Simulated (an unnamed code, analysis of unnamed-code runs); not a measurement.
## Reproducing a measured optical absorption band: F+ centre in CaO

How near does this set-up come to the measured optical absorption band? Subject: F+ centre in CaO. Set-up: PBEsol, 64-site cell, PBEsol lattice, 420 eV, k: the zone centre alone. The model is a cell of 64 host atoms with 1 O taken out. The excitation energy is a difference of total energies with one electron moved up within one spin channel. A local or semilocal functional is the cheapest first rung.

Measured beforehand: Vertical absorption energy: 3.7 eV, by optical absorption (quoted in “Electronic Structure of the F Center in the Alkaline Earth Oxides”, 1976, T. M. Wilson and R. F. Wood, quoting earlier work (1968)). The calculation is set beside it at the end.

Main program and level: unnamed code; plane-wave PAW DFT, PBEsol; relaxation of all atoms of a defect supercell.

**1. The structure**

The cell holds 63 atoms: 32 Ca and 31 O. Cell: a = 9.534 Å, b = 9.534 Å, c = 9.534 Å, α = 90.0°, β = 90.0°, γ = 90.0°. It derives from CaO (space group Fm-3m). Nearest the centre at fractional (0.250, 0.500, 0.500): Ca28 at 2.38 Å, Ca27 at 2.38 Å, Ca12 at 2.38 Å, Ca19 at 2.38 Å, Ca25 at 2.38 Å, Ca56 at 2.38 Å, O31 at 3.37 Å, O24 at 3.37 Å. The cell carries charge +1.

The host's primitive cell comes from a first run (plane-wave PAW DFT, PBEsol; relaxation of the host's cell and atoms): vectors of 3.371, 3.371 and 3.371 Å. That is 13.54 Å³ an atom. The supercell is built on it.

**2. Relaxation, charge +1**

Every later number rests on the structure around the defect, so the atoms are relaxed at the host's lattice first.

Contents of relax/input.yaml:

```yaml
relax:
  f_tol: 0.02
  max_steps: 80
  escape_saddle: false
crystal:
  lattice:
    - [9.53427629, 0.0, 0.0]
    - [0.0, 9.53427629, 0.0]
    - [0.0, 0.0, 9.53427629]
  atoms:
    - { symbol: Ca, position: [0.0, 0.0, 0.0] }
    - { symbol: Ca, position: [0.0, 0.25, 0.25] }
    - { symbol: Ca, position: [0.25, 0.0, 0.25] }
    - { symbol: Ca, position: [0.25, 0.25, 0.0] }
    - { symbol: O, position: [0.0, 0.0, 0.25] }
    - { symbol: O, position: [0.0, 0.25, 0.0] }
    - { symbol: O, position: [0.25, 0.0, 0.0] }
    - { symbol: O, position: [0.25, 0.25, 0.25] }
    - { symbol: Ca, position: [0.0, 0.0, 0.5] }
    - { symbol: Ca, position: [0.0, 0.25, 0.75] }
    - { symbol: Ca, position: [0.25, 0.0, 0.75] }
    - { symbol: Ca, position: [0.25, 0.25, 0.5] }
    - { symbol: O, position: [0.0, 0.0, 0.75] }
    - { symbol: O, position: [0.0, 0.25, 0.5] }
    - { symbol: O, position: [0.25, 0.0, 0.5] }
    - { symbol: O, position: [0.25, 0.25, 0.75] }
    - { symbol: Ca, position: [0.0, 0.5, 0.0] }
    - { symbol: Ca, position: [0.0, 0.75, 0.25] }
    - { symbol: Ca, position: [0.25, 0.5, 0.25] }
    - { symbol: Ca, position: [0.25, 0.75, 0.0] }
    - { symbol: O, position: [0.0, 0.5, 0.25] }
    - { symbol: O, position: [0.0, 0.75, 0.0] }
    - { symbol: O, position: [0.25, 0.5, 0.0] }
    - { symbol: O, position: [0.25, 0.75, 0.25] }
    - { symbol: Ca, position: [0.0, 0.5, 0.5] }
    - { symbol: Ca, position: [0.0, 0.75, 0.75] }
    - { symbol: Ca, position: [0.25, 0.5, 0.75] }
    - { symbol: Ca, position: [0.25, 0.75, 0.5] }
    - { symbol: O, position: [0.0, 0.5, 0.75] }
    - { symbol: O, position: [0.0, 0.75, 0.5] }
    - { symbol: O, position: [0.25, 0.75, 0.75] }
    - { symbol: Ca, position: [0.5, 0.0, 0.0] }
    - { symbol: Ca, position: [0.5, 0.25, 0.25] }
    - { symbol: Ca, position: [0.75, 0.0, 0.25] }
    - { symbol: Ca, position: [0.75, 0.25, 0.0] }
    - { symbol: O, position: [0.5, 0.0, 0.25] }
    - { symbol: O, position: [0.5, 0.25, 0.0] }
    - { symbol: O, position: [0.75, 0.0, 0.0] }
    - { symbol: O, position: [0.75, 0.25, 0.25] }
    - { symbol: Ca, position: [0.5, 0.0, 0.5] }
    - { symbol: Ca, position: [0.5, 0.25, 0.75] }
    - { symbol: Ca, position: [0.75, 0.0, 0.75] }
    - { symbol: Ca, position: [0.75, 0.25, 0.5] }
    - { symbol: O, position: [0.5, 0.0, 0.75] }
    - { symbol: O, position: [0.5, 0.25, 0.5] }
    - { symbol: O, position: [0.75, 0.0, 0.5] }
    - { symbol: O, position: [0.75, 0.25, 0.75] }
    - { symbol: Ca, position: [0.5, 0.5, 0.0] }
    - { symbol: Ca, position: [0.5, 0.75, 0.25] }
    - { symbol: Ca, position: [0.75, 0.5, 0.25] }
    - { symbol: Ca, position: [0.75, 0.75, 0.0] }
    - { symbol: O, position: [0.5, 0.5, 0.25] }
    - { symbol: O, position: [0.5, 0.75, 0.0] }
    - { symbol: O, position: [0.75, 0.5, 0.0] }
    - { symbol: O, position: [0.75, 0.75, 0.25] }
    - { symbol: Ca, position: [0.5, 0.5, 0.5] }
    - { symbol: Ca, position: [0.5, 0.75, 0.75] }
    - { symbol: Ca, position: [0.75, 0.5, 0.75] }
    - { symbol: Ca, position: [0.75, 0.75, 0.5] }
    - { symbol: O, position: [0.5, 0.5, 0.75] }
    - { symbol: O, position: [0.5, 0.75, 0.5] }
    - { symbol: O, position: [0.75, 0.5, 0.5] }
    - { symbol: O, position: [0.75, 0.75, 0.75] }
total_charge: 1
basis:
  ecutwfc: 420
  xc_grid: 2
hamiltonian:
  xc: pbesol
kpoints:
  mp_grid: { grid: [1, 1, 1] }
magnetization:
  spin_polarized: true
  initial_magnetization: 1
  spin_locking: { lock_magnetization: hard }
scf:
  occupations: { method: fermi_dirac, width: 0.01 }
  max_iter: 120
output:
  forces: true
checkpoint:
  write: "../relax.run"
  compress: false
  write_wavefunctions: true
  write_every: 100000
```

Command:

```sh
> dft run input.yaml --threads 2 --pin off --max-ram 3768MiB --backend cpu --events-out ev --progress --plain --runs-dir out
```

Numbers of over 12 decimals in the logs are rounded to 6 here.

What it wrote:

```text
[... repeated set-up lines and file paths are left out, and long positions are rounded to six places ...]
Engine: dft, x86_64-unknown-linux-gnu
Pseudopotentials: kind: paw
Pseudopotential: Ca, paw, valence charge 10, recommended cutoff 420 eV (normal), Ca.paw
Pseudopotential: O, paw, valence charge 6, recommended cutoff 420 eV (normal), O.paw
Functional definition: PBEsol
  exchange = pbesol_x
  correlation = pbesol_c
Crystal: 63 atoms, lattice volume = 866.689 Å³
Basis set: ecut = 420 eV, 16879 PW (Γ), exchange–correlation on 128×128×128 points (8 copies of the dense FFT grid, shifted against one another)
Bands: 316, of which v1, the nominal top of the filled ones, is band 253 counted from 1 (252 counted from 0)
Symmetry: 48 space group operations
Space group: Pm-3m (ITA 221), of the structure as read, at distance tolerance 9.5e-5 Å
Magnetic group: BNS 221.92 (UNI 1594), of the structure as read, at distance tolerance 9.5e-5 Å
k-points: 1
Non-local potential: Ca, projectors of the file, l = 0: 3, l = 1: 2, l = 2: 2
Non-local potential: O, projectors of the file, l = 0: 2, l = 1: 2, l = 2: 1
PAW form: soft (Blöchl's): semilocal exchange-correlation on the pseudo side does not see the compensation charge
PAW frozen core: Ca, regenerated for the run's functional, and the local potential with it (the file was generated under x = pbe(κ = 0.804, μ = 0.219515), c = pbe(β = 0.066725))
PAW frozen core: O, regenerated for the run's functional, and the local potential with it (the file was generated under x = pbe(κ = 0.804, μ = 0.219515), c = pbe(β = 0.066725))
PAW one-centre angular grid: Ca, 110 points (default); XC on 64 Gauss nodes
PAW one-centre angular grid: O, 110 points (default); XC on 64 Gauss nodes
Initial density: superposition of atomic densities (chi_scale 0.1, normalization cell, long waves kept (reshape's long-wave potential 0.39 eV rms))
Starting moments: Σ|m| = 1 μB on 63 of 63 sites
Initial wavefunctions: pseudopotential atomic-orbital guess
Functional: x = pbesol(κ = 0.804, μ = 0.123457), c = pbesol(β = 0.046)
SCF iter   1: F=—  HF=-74924.472302 eV  |F-HF|=—  |Δ(HF+E_count)|=         —  Δρ=5.62e-2 (↑5.41e-2 ↓5.62e-2)  dr2=1.06e2  dr2_m=2.85e-2  M=1.000 μB ∫|m|=1.030 μB  β_m=0.30  ethr=3.10e-3  ⟨swp⟩=7.0  Hψ=2624  notcnv=0  defer=65
preconditioner: auto → Resta (q_TF=auto, 2.493 Å⁻¹)  ε∞=3.6  [insulator: Δε(μ)=1.537 eV  Ē_g=16.583 eV  σ=0.010 eV  W_gap=0.67  n_scr=250 (ndim 8)  ℏωp=26.5 eV  f_vac=0.000  D(μ)=66.67/eV (n_scr^D=750)  ε∞_Penn≈3.6]
spin=Collinear: Resta preconditioning applied to the charge; magnetization (m = ρ↑ − ρ↓) channel mixes plain (no charge-response kernel on spin).
SCF iter   2: F=—  HF=-74904.116374 eV  |F-HF|=—  |Δ(HF+E_count)|=    2.04e1  Δρ=1.89e-2 (↑1.82e-2 ↓1.89e-2)  dr2=1.30e1  dr2_m=6.94e-2  M=1.000 μB ∫|m|=1.099 μB  β_m=0.34  ethr=3.10e-3  ⟨swp⟩=4.0  Hψ=1436  notcnv=0  defer=108
SCF iter   3: F=—  HF=-74902.012940 eV  |F-HF|=—  |Δ(HF+E_count)|=    2.10e0  Δρ=1.17e-2 (↑1.11e-2 ↓1.17e-2)  dr2=5.11e0  dr2_m=2.92e-2  M=1.000 μB ∫|m|=1.077 μB  β_m=0.61  ethr=2.58e-3  ⟨swp⟩=2.0  Hψ=740  notcnv=0  defer=116
SCF iter   4: F=—  HF=-74901.634998 eV  |F-HF|=—  |Δ(HF+E_count)|=   3.78e-1  Δρ=3.47e-3 (↑3.30e-3 ↓3.47e-3)  dr2=3.43e-1  dr2_m=9.02e-4  M=1.000 μB ∫|m|=1.049 μB  β_m=0.69  ethr=1.01e-3  ⟨swp⟩=2.5  Hψ=1033  notcnv=0  defer=116
SCF iter   5: F=—  HF=-74901.695779 eV  |F-HF|=—  |Δ(HF+E_count)|=   6.08e-2  Δρ=2.00e-3 (↑1.97e-3 ↓2.00e-3)  dr2=1.26e-1  dr2_m=1.59e-4  M=1.000 μB ∫|m|=1.044 μB  β_m=0.63  ethr=6.78e-5  ⟨swp⟩=3.5  Hψ=880  notcnv=0  defer=117
SCF iter   6: F=—  HF=-74901.686848 eV  |F-HF|=—  |Δ(HF+E_count)|=   8.93e-3  Δρ=3.99e-4 (↑3.33e-4 ↓3.99e-4)  dr2=5.79e-3  dr2_m=3.50e-5  M=1.000 μB ∫|m|=1.040 μB  β_m=0.73  ethr=2.49e-5  ⟨swp⟩=2.5  Hψ=870  notcnv=0  defer=117
SCF iter   7: F=—  HF=-74901.690975 eV  |F-HF|=—  |Δ(HF+E_count)|=   4.13e-3  Δρ=1.10e-4 (↑1.03e-4 ↓1.10e-4)  dr2=5.38e-4  dr2_m=7.27e-6  M=1.000 μB ∫|m|=1.038 μB  β_m=0.82  ethr=1.15e-6  ⟨swp⟩=2.0  Hψ=825  notcnv=0  defer=117
SCF iter   8: F=—  HF=-74901.691070 eV  |F-HF|=—  |Δ(HF+E_count)|=   9.45e-5  Δρ=5.66e-5 (↑5.32e-5 ↓5.66e-5)  dr2=1.01e-4  dr2_m=6.84e-7  M=1.000 μB ∫|m|=1.039 μB  β_m=0.76  ethr=1.07e-7  ⟨swp⟩=2.0  Hψ=954  notcnv=0  defer=117
SCF iter   9: F=—  HF=-74901.691051 eV  |F-HF|=—  |Δ(HF+E_count)|=   1.83e-5  Δρ=2.87e-5 (↑2.54e-5 ↓2.87e-5)  dr2=2.55e-5  dr2_m=1.89e-7  M=1.000 μB ∫|m|=1.039 μB  β_m=0.71  ethr=2.00e-8  ⟨swp⟩=2.0  Hψ=758  notcnv=0  defer=117
SCF iter  10: F=-74901.691044 eV  HF=-74901.691044 eV  |F-HF|=7.90e-7  |Δ(HF+E_count)|=   6.95e-6  Δρ=5.19e-6 (↑4.33e-6 ↓5.19e-6)  dr2=1.18e-6  dr2_m=1.81e-8  M=1.000 μB ∫|m|=1.039 μB  ethr=1.98e-9  ⟨swp⟩=3.5  Hψ=1584  notcnv=0
SCF 1 converged in 10 iterations: F = -74901.691044 eV  dr2 = 1.18e-6
  greatest PAW one-centre occupation: 0.996 electrons in one spin orbital (limit 2), on the Ca atom at site 27 (counted from 0), in its partial waves of l = 0
relax step   1: F+E_penalty+E_count = -74901.69104354 eV  Δ(F+E_penalty+E_count) = +0.000e0 eV  max|allowed force component| = 1.565e0 eV/Å  Δτ_max = 0.0000 Å  (10 SCF iters, dr2 threshold 1.00e-5 eV, accepted)
[... the SCF cycles and remarks between the steps are left out from here to the last step ...]
relax step   2: F+E_penalty+E_count = -74901.98880984 eV  Δ(F+E_penalty+E_count) = -2.978e-1 eV  max|allowed force component| = 1.325e0 eV/Å  Δτ_max = 0.1952 Å  (7 SCF iters, dr2 threshold 1.00e-4 eV, accepted)
relax step   3: F+E_penalty+E_count = -74902.38078494 eV  Δ(F+E_penalty+E_count) = -3.920e-1 eV  max|allowed force component| = 2.014e-1 eV/Å  Δτ_max = 0.0624 Å  (6 SCF iters, dr2 threshold 1.00e-4 eV, accepted)
relax step   4: F+E_penalty+E_count = -74902.39530445 eV  Δ(F+E_penalty+E_count) = -1.452e-2 eV  max|allowed force component| = 2.424e-2 eV/Å  Δτ_max = 0.0160 Å  (7 SCF iters, dr2 threshold 2.53e-6 eV, accepted)
SCF iter   1: F=—  HF=-74902.394013 eV  |F-HF|=—  |Δ(HF+E_count)|=         —  Δρ=1.63e-4 (↑1.59e-4 ↓1.63e-4)  dr2=1.17e-3  dr2_m=8.84e-8  M=1.000 μB ∫|m|=1.035 μB  β_m=0.30  ethr=2.97e-6  ⟨swp⟩=5.5  Hψ=1505  notcnv=0  defer=112
SCF iter   2: F=—  HF=-74902.393777 eV  |F-HF|=—  |Δ(HF+E_count)|=   2.36e-4  Δρ=9.40e-5 (↑9.17e-5 ↓9.40e-5)  dr2=3.90e-4  dr2_m=4.41e-8  M=1.000 μB ∫|m|=1.035 μB  β_m=0.47  ethr=2.33e-7  ⟨swp⟩=2.5  Hψ=1008  notcnv=0  defer=112
SCF iter   3: F=—  HF=-74902.393620 eV  |F-HF|=—  |Δ(HF+E_count)|=   1.57e-4  Δρ=3.25e-5 (↑3.23e-5 ↓3.25e-5)  dr2=3.99e-5  dr2_m=5.42e-9  M=1.000 μB ∫|m|=1.035 μB  β_m=0.50  ethr=7.73e-8  ⟨swp⟩=2.0  Hψ=936  notcnv=0  defer=112
SCF iter   4: F=—  HF=-74902.396022 eV  |F-HF|=—  |Δ(HF+E_count)|=   2.40e-3  Δρ=1.13e-5 (↑1.13e-5 ↓1.11e-5)  dr2=3.80e-6  dr2_m=5.56e-10  M=1.000 μB ∫|m|=1.035 μB  β_m=0.66  ethr=7.89e-9  ⟨swp⟩=2.0  Hψ=934  notcnv=0  defer=112
SCF iter   5: F=—  HF=-74902.396021 eV  |F-HF|=—  |Δ(HF+E_count)|=   1.03e-6  Δρ=2.24e-6 (↑2.22e-6 ↓2.24e-6)  dr2=1.49e-7  dr2_m=5.77e-11  M=1.000 μB ∫|m|=1.035 μB  β_m=0.83  ethr=7.52e-10  ⟨swp⟩=2.0  Hψ=969  notcnv=0  defer=112
SCF iter   6: F=-74902.396021 eV  HF=-74902.396021 eV  |F-HF|=4.99e-8  |Δ(HF+E_count)|=   3.73e-8  Δρ=1.48e-6 (↑1.48e-6 ↓1.48e-6)  dr2=6.24e-8  dr2_m=5.57e-12  M=1.000 μB ∫|m|=1.035 μB  ethr=1.98e-11  ⟨swp⟩=3.0  Hψ=1492  notcnv=0
SCF 5 converged in 6 iterations: F = -74902.396021 eV  dr2 = 6.24e-8
relax step   5: F+E_penalty+E_count = -74902.39602117 eV  Δ(F+E_penalty+E_count) = -7.167e-4 eV  max|allowed force component| = 3.841e-3 eV/Å  Δτ_max = 0.0047 Å  (6 SCF iters, accepted)
NSCF: frozen V_eff on 1 k-points
the band table was solved once a step of the walk had ended and its energy, with any forces and stress, was formed, with the checks that follow a solve (2504 applications of the Hamiltonian). They found nothing against the state; [...]
SCF converged after 6 iterations
Stability checked in part: among states of this total moment the steps that led to this state did not find it unstable. No probe was made; neither looks for a lower state of another moment (fixed_total_moment; see scf.lower_state_search)
Magnetization: 1.0000 μB (253.0000 up, 252.0000 down)
Absolute magnetization: 1.0383 μB (∫|ρ↑−ρ↓|, with the PAW one-centre terms)
Spin contamination: 0.0020 ħ² per cell (⟨S²⟩ above its minimum at these occupations)
Per-site moments (μB) at R_I (Å): [(2.71542641355464e-5, 0.978465), (2.86179619300347e-5, 0.982537), (0.000458856, 0.972142), [... 60 left out ...]
Free energy (F): -74902.396021 eV
Harris-Foulkes:  -74902.396021 eV  (|F-HF|=4.99e-8)
Internal energy: -74902.396021 eV  (E = F + TS)
E sigma→0 (E₀):  -74902.396021 eV
Fermi energy:    10.154114 (↑ 10.363742, ↓ 9.330330) eV
--- Per-component energies (eV) ---
  E_band       = -3138.974096
  E_kinetic    = 14398.113798
  E_local      = -28459.521914  (includes V_loc(G=0)·N_el)
  E_nonlocal   = 3562.357323
  E_hartree    = 9480.116492
  E_xc         = -6660.491067
  E_vxc        = -8423.680208  (∫ρ·V_xc dr)
  E_paw        = -31497.459282  (= ΣΔE_a)
  E_vpaw       = -3176.536893  (= ΣTr[D̂ρ^β])
  E_aug_tail   = 0.074514  (compensation charges beyond the density's cutoff)
  E_ewald      = -35730.481229
  E_core_change = 4.895343  (= ΣΔE_core)
  E_smearing   = -0.000000  (= −TS)
  E_closure    = -0.000000  (closes the sum)
  E_deformation_potential = 19.543113  (in the stress; not in F)
  Σ components = -74902.396021   (vs F -74902.396021, Δ=0.00e0)
--- Forces (eV/Å), atoms counted from 1 ---
  atom   1  Ca     0.00096955     0.00000000     0.00000000
  atom   2  Ca     0.00384082     0.00384082     0.00384082
  [... 5 atoms left out ...]
  atom   8  O      0.00000000    -0.00190371    -0.00190371
  [... 3 atoms left out ...]
  atom  12  Ca    -0.00000000    -0.00065711     0.00000000
  [... 1 atom left out ...]
  atom  14  O     -0.00190371    -0.00190371     0.00000000
  [... 4 atoms left out ...]
  atom  19  Ca    -0.00000000     0.00000000    -0.00065711
  [... 4 atoms left out ...]
  atom  24  O      0.00000000     0.00190371    -0.00190371
  atom  25  Ca    -0.00065711    -0.00000000     0.00000000
  [... 1 atom left out ...]
  atom  27  Ca    -0.00000000     0.00000000     0.00065711
  atom  28  Ca     0.00000000     0.00065711     0.00000000
  [... 2 atoms left out ...]
  atom  31  O      0.00000000     0.00190371     0.00190371
  [... 24 atoms left out ...]
  atom  56  Ca     0.00065711    -0.00000000     0.00000000
  [... 7 atoms left out ...]
  max |Σ_I F_I| component: 6.07e-18 eV/Å
--- Band table (eV) ---
  k-point 0 ↑: bands = ["-29.6224", "-29.5802", "-29.5802", "-29.5798", [... 308 left out ...] "15.5846", "15.5901", "15.6240", "15.6240"]
  k-point 0 ↓: bands = ["-29.6008", "-29.5571", "-29.5571", "-29.5527", [... 308 left out ...] "15.5974", "15.6176", "15.6305", "15.6305"]
--- Relaxed structure (5 steps of the walk, 5 accepted, 0 SCFs on fresh bases) ---
  F+E_penalty+E_count = -74902.39602117 eV   max|allowed force component| = 3.841e-3 eV/Å
  atoms:
    - { symbol: Ca, position: [-0.001210, 0, 0] }
    - { symbol: Ca, position: [0.000188, 0.250188, 0.250188] }
    [... 5 atoms left out ...]
    - { symbol: O, position: [0.25, 0.252024, 0.252024] }
    [... 3 atoms left out ...]
    - { symbol: Ca, position: [0.25, 0.237402, 0.5] }
    [... 1 atom left out ...]
    - { symbol: O, position: [0.002024, 0.252024, 0.5] }
    [... 4 atoms left out ...]
    - { symbol: Ca, position: [0.25, 0.5, 0.237402] }
    [... 4 atoms left out ...]
    - { symbol: O, position: [0.25, 0.747976, 0.252024] }
    - { symbol: Ca, position: [-0.012598, 0.5, 0.5] }
    [... 1 atom left out ...]
    - { symbol: Ca, position: [0.25, 0.5, 0.762598] }
    - { symbol: Ca, position: [0.25, 0.762598, 0.5] }
    [... 2 atoms left out ...]
    - { symbol: O, position: [0.25, 0.747976, 0.747976] }
    [... 24 atoms left out ...]
    - { symbol: Ca, position: [0.512598, 0.5, 0.5] }
    [... 7 atoms left out ...]
```

Elapsed: 62 s, on 2 threads of Intel Xeon Platinum 8375C at 2.90GHz (Ice Lake), shared host; peak memory 1.8 GiB; 2 min of CPU time.

Step by step:

| step | energy less that of the first step (eV) | largest force component (eV/Å) |
| --- | --- | --- |
| 1 | 0.0000 | 1.5649 |
| 2 | -0.2978 | 1.3252 |
| 3 | -0.6897 | 0.2014 |
| 4 | -0.7043 | 0.0242 |
| 5 | -0.7050 | 0.0038 |

Forces are held to the 48 operations that the run works with; a distortion that breaks them can't arise in this run.

The atoms that moved most (Å):

| atom | dx | dy | dz | length |
| --- | --- | --- | --- | --- |
| Ca12 | 0.000 | -0.120 | 0.000 | 0.120 |
| Ca27 | 0.000 | 0.000 | 0.120 | 0.120 |
| Ca28 | 0.000 | 0.120 | 0.000 | 0.120 |
| Ca19 | 0.000 | 0.000 | -0.120 | 0.120 |
| Ca56 | 0.120 | 0.000 | 0.000 | 0.120 |
| Ca25 | -0.120 | 0.000 | 0.000 | 0.120 |
| O31 | 0.000 | -0.019 | -0.019 | 0.027 |
| O60 | -0.019 | 0.000 | -0.019 | 0.027 |

Neighbours of the ideal centre at the end:

| atom | distance (Å) |
| --- | --- |
| Ca12 | 2.504 |
| Ca27 | 2.504 |
| Ca28 | 2.504 |
| Ca19 | 2.504 |
| Ca25 | 2.504 |
| Ca56 | 2.504 |
| O31 | 3.344 |
| O60 | 3.344 |
| O61 | 3.344 |
| O30 | 3.344 |
| O29 | 3.344 |
| O24 | 3.344 |
| O16 | 3.344 |
| O45 | 3.344 |
| O52 | 3.344 |
| O14 | 3.344 |

Numbers from this step:

| Item | Value |
| --- | --- |
| free energy | -74902.3960 eV |
| total moment | 1 μB |
| integral of the absolute spin density | 1.038 μB |
| spin contamination | 0.002022 |

(Part 1 of 2 ends here.)

[Logs are printed without paths, hosts, clocks, repeated set-up lines and the standing remarks that a program may print on its own settings, such as how far it seeks lower states.]

[Hosts, paths, dates, database ids (printed as entryN), source tags and the programs' standing remarks are cut or masked in the printed files.]

[For some hosts the program warned that the k-mesh of the response run may be too coarse for force constants and the static dielectric constant; such warnings are not shown here.]
